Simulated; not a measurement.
The calculation used an electronic-structure code, DFT PBE, scalar-relativistic, plane waves, PAW. All cells share a 420 eV cutoff and Γ-centred k meshes spaced at most about 0.3 Å⁻¹ (about 0.25 or finer for metals, 2π included). No spin polarisation.

These are static total energies at zero pressure.

Compare these two cells of As4Se, each relaxed at this level.

A.

```cif
data_structure
_symmetry_space_group_name_H-M 'R-3m:H'
_symmetry_Int_Tables_number 166
_cell_length_a 3.8569
_cell_length_b 3.8569
_cell_length_c 24.4957
_cell_angle_alpha 90.000
_cell_angle_beta 90.000
_cell_angle_gamma 120.000
_cell_volume 315.56
loop_
_atom_site_label
_atom_site_type_symbol
_atom_site_symmetry_multiplicity
_atom_site_Wyckoff_symbol
_atom_site_fract_x
_atom_site_fract_y
_atom_site_fract_z
_atom_site_occupancy
As1 As 6 c 0.66667 0.33333 0.92824 1
As2 As 6 c 0.33333 0.66667 0.87011 1
Se1 Se 3 a 0.00000 0.00000 0.00000 1
```

B.

```cif
data_structure
_symmetry_space_group_name_H-M 'R-3m:H'
_symmetry_Int_Tables_number 166
_cell_length_a 3.8304
_cell_length_b 3.8304
_cell_length_c 51.4969
_cell_angle_alpha 90.000
_cell_angle_beta 90.000
_cell_angle_gamma 120.000
_cell_volume 654.34
loop_
_atom_site_label
_atom_site_type_symbol
_atom_site_symmetry_multiplicity
_atom_site_Wyckoff_symbol
_atom_site_fract_x
_atom_site_fract_y
_atom_site_fract_z
_atom_site_occupancy
As1 As 6 c 0.66667 0.33333 0.08522 1
As2 As 6 c 0.33333 0.66667 0.11104 1
As3 As 6 c 0.00000 0.00000 0.15396 1
As4 As 6 c 0.33333 0.66667 0.01418 1
Se1 Se 6 c 0.00000 0.00000 0.04579 1
```

Task: Which form is favoured at zero pressure, and by what margin per atom?

Result: B is lower, by 8 meV/atom. A has space group R-3m (No. 166), 21.0 Å³/atom and no gap on its mesh; B has space group R-3m (No. 166), 21.8 Å³/atom and no gap. Counting As atoms around Se (those within 1.25 times the shortest such distance or 1.15 times the sum of covalent radii; a plus sign parts nearer from farther groups; the shortest distance is added where it is long for a bond), A has Se 6 from 2.8 Å and B has Se 3+3. B holds As–As nets (shortest 2.57 Å); in A the shortest As–As distance is 2.64 Å, near bonding range too. Even the lower one lies +0.08 eV/atom against the reference forms of the elements (uncorrected), so neither is stable at this level. In A, around As on its first site lie 3 As at 2.64 Å and 3 Se at 2.84 Å; As on its second site is surrounded by 3 As at 2.64 Å and 3 As at 2.86 Å; Se has 6 As at 2.84 Å. In B, around As on its first site lie 3 As at 2.58 Å and 3 Se at 3.00 Å; As on its second site is surrounded by 3 As at 2.58 Å and 3 As at 3.13 Å; around Se lie 3 As at 2.75 Å and 3 As at 3.00 Å; 2 more sites not described. Both come from invented guesses. The lowest form computed isn't among them: it has space group C2/m (No. 12), 22.1 Å³/atom and lies 9 meV/atom below the best shown.

The k mesh leaves some 4 meV/atom of noise in the energy of each metallic cell. Weakly bound directions are ill-defined at this level, which has no dispersion term (R-3m at 21.8 Å³/atom), and this can change margins and order among such cells. Cells relaxed within their symmetry can be saddle points. Some candidate types were left out of the draw beforehand, so a known form may be missing.
